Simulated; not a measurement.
## RbCl in the CsCl-type structure: a workflow

Computed with an electronic-structure code (plane waves, PAW, 420 eV cutoff): PBE, scalar-relativistic, no spin polarisation, Γ-centred 10×10×10 mesh, 0.05 eV Gaussian smearing; PAW files: the program's generated set soft_2.

The compound is reported in the structure type of the start.

The first cell:

```
Rb Cl
1.0
     3.75443    0.00000    0.00000
     0.00000    3.75443    0.00000
     0.00000    0.00000    3.75443
Rb Cl
1 1
Direct
  0.00000 0.00000 0.00000
  0.50000 0.50000 0.50000
```

The first steps of the search for zero pressure:

```tsv
run	level	k-mesh	kind	V (Å³/atom)	P (GPa)	gap on the mesh (eV)
1	PBE	10×10×10	fixed cell	26.46	5.1	5.69
```

Task: At which volume does PBE reach zero pressure?

Result: 32.03 Å³/atom, about 21.1 % over the start.

The steps that followed:

```tsv
run	level	k-mesh	kind	V (Å³/atom)	P (GPa)	E − E(final) (meV/atom)	gap on the mesh (eV)
2	PBE	10×10×10	fixed cell	27.35	3.9	48.3	5.51
3	PBE	10×10×10	fixed cell	30.64	0.8	3.5	4.95
4	PBE	10×10×10	fixed cell	32.03	0.0	0.0	4.76
```

Cell and atoms are those of this level's equilibrium.

The final structure (symmetry read at 0.01 Å). The structure is cubic, space group Pm-3m (No. 221). Conventional cell: a = 4.001 Å, b = 4.001 Å, c = 4.001 Å, α = 90.00°, β = 90.00°, γ = 90.00°. Around Rb (site symmetry m-3m) lie 8 Cl at 3.47 Å. Cl (site symmetry m-3m) is surrounded by 8 Rb at 3.47 Å. (Shells end 15 % past the nearest neighbour.)

At the final geometry the gap, band path included, is 4.76 eV. The equation of state gives B0 = 16.5 GPa and B0′ = 4.9. The elastic tensor is positive definite (smallest eigenvalue 5.0 GPa). Against the elements' standard states, run alike and uncorrected, the formation energy is -1.93 eV/atom. 

**Reading the result.**

Within 0.6 eV of the edges the projected states are 99 % Cl 3p at the top of the valence band and 76 % Rb 5s at the bottom of the conduction band. Crossing the gap moves an electron from the anion's filled p shell to the metal's empty orbitals, as in ionic insulators.

Bader charges against formal ones: Rb +0.84 (+1), Cl −0.84 (−1). The cations give up 84 % of the formal charge; Bader charges stay under formal ones because the anions' density reaches into the cations' basins, though a share this high marks a strongly ionic bond.

Semilocal functionals underestimate band gaps, commonly by a third or more.

Wall time of the runs with 2 atoms in the input, where recorded: PBE single point (12 runs), 1.3 to 9.8 s each; PBE elastic-constant run, 18 s. They ran on 2 threads of Arm Neoverse V1. Launch command: `dft run input.yaml --threads 2 --pin off --max-ram 2662MiB --backend cpu --events-out ev --progress --plain --runs-dir out`. Each time covers all that its run computed. The hosts were shared with other jobs. The program was a development build.
